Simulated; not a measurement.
A generator proposed this cell of Al2VN3.

```
Al V N
1.0
     3.11624    0.00000    0.00000
    -1.55812    2.69874    0.00000
     0.00000    0.00000    9.03226
Al V N
2 1 3
Direct
  0.66667 0.33333 0.66667
  0.66667 0.33333 0.33333
  0.66667 0.33333 0.00000
  0.33333 0.66667 0.83333
  0.33333 0.66667 0.16667
  0.33333 0.66667 0.50000
```

All numbers below come from DFT PBE, scalar-relativistic, plane waves, PAW. Plane waves to 420 eV, a k mesh through Γ of 6×6×2 on the computed 6-atom cell and Gaussian smearing (0.10 eV); collinear spin from starting moments 0.0 0.0 2.0 0.0 0.0 0.0 μB.

Formation energies are uncorrected and refer to the elements' standard structures at the same level (N₂ as a molecule).

Question: How far from equilibrium is it?

Answer: The pressure is -42.4 GPa (the mean over three directions, positive in compression), the largest force is 0.20 eV/Å, and the energy is −0.01 eV/atom against the elements. The shortest distance is 2.35 Å.

Question: Is it a good guess?

Answer: A rough one: relaxing gains about 0.74 eV/atom in 14 ionic steps and ends at −0.756 eV/atom on the finer mesh. The symmetry stays P-6m2 (No. 187). The volume per atom shrinks by 30.1 %, from 12.7 to 8.8 Å³. The shortest distance goes from 2.35 Å (Al–N and V–N) to 2.07 Å (Al–N). Conventional cell: a = 2.809 Å, c = 7.767 Å. Al is surrounded by 6 N at 2.07 Å, 1 Al at 2.58 Å and 1 V at 2.59 Å; around V lie 6 N at 2.09 Å, 2 Al at 2.59 Å and 6 V at 2.81 Å; N on a site of symmetry 3m has 3 Al at 2.07 Å and 3 V at 2.09 Å; 1 more site not described.

The last run used a 12×12×6 mesh (in the run's order of axes) for its 6-atom cell and Gaussian smearing of 0.01 eV. Trial moments died out on the coarse mesh, so the last step has no spin; another magnetic start might hold. The relaxation can't lower the symmetry of the start, and the grade says only how near the guess is to its own end. A later test with randomly moved atoms led to a structure 382 meV/atom lower, so this end is a saddle point or a shallow minimum.

Wall time of the runs with 6 atoms in the input, where recorded: PBE single point, 12 s; PBE cell relaxation (2 runs), 42 to 64 s each. They ran on one thread of Intel Xeon Platinum 8259CL (Skylake/Cascade Lake). Launch command: `dft run input.yaml --threads 1 --pin off --max-ram 2560MiB --backend cpu --events-out ev --progress --plain --runs-dir out`. The times give a sense of scale, and aren't a controlled comparison. The hosts were shared, so the times are rough. The program was a development build.
